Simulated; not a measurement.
Single point with PBE, no spin polarisation. Cutoff 420 eV, PAW datasets, 6×6×6 Γ-centred k mesh, gaussian filling (width 0.0181 eV).

Computed maps in the lattice plane spanned by a (left to right, 5.62 Å, 17 points from zero) and b (bottom to top, 5.62 Å, 17 points from zero), 120° apart, at height 0.260 along c. The fields are smooth PAW ones with compensation charges, not the true ones near nuclei.

Valence density. Digits on a logarithmic scale: 0 up to 0.03 e/Å³, each further digit a factor of 1.6, 9 from 1.3 e/Å³ up:
```
44433210002589986
44444432124899995
34567653246999974
35799964358999853
47999964457997532
69999854456664212
79999655444421013
69986445443100013
56654455542100003
23323578753000001
00135899963000000
00148999952000000
00369999740000000
01479998510000000
12468975200000011
23456542000002333
33444310000146765
```

ELF. Ten even steps from '0' (0.00) to '9' (0.83):
```
11110000001699994
11111321004997993
11157861017965981
02799971028989940
18978960027998500
69858820014764100
89899401001110003
89994100000000005
77730011220000014
33100268752000012
00004999973000000
00049968973000000
00279769951000000
00389999620000000
00269985200000110
00124420000013541
00111000000258873
```

The cell is NbInF6. Which atoms lie within 0.2 Å of this plane, and where (fractions of a and b)?

F at (0.35, 0.25), F at (0.75, 0.83), F at (0.17, 0.65). The whole cell:
```xyz
8
Lattice="5.6247 0.0000 0.0000 -2.8123 4.8711 0.0000 -2.8123 1.6237 4.8677" Properties=species:S:1:pos:R:3 pbc="T T T"
F     0.4969    1.6606    1.2646
F     1.1258    4.4712    1.2646
F    -1.6227    3.6105    1.2646
F    -0.4969    4.8343    3.6031
F    -1.1258    2.0236    3.6031
F     1.6227    2.8844    3.6031
In    0.0000    0.0000    0.0000
Nb    0.0000    3.2474    2.4339
```

Origin: a known structure type with other elements, at an estimated volume, so it need not be a known compound. Caveats: many states at the Fermi level without spin polarisation, so a magnetic state may lie lower.

The run behind this (8 atoms in its input) took 69 s (wall time) on one thread (processor not recorded). The program was a development build.
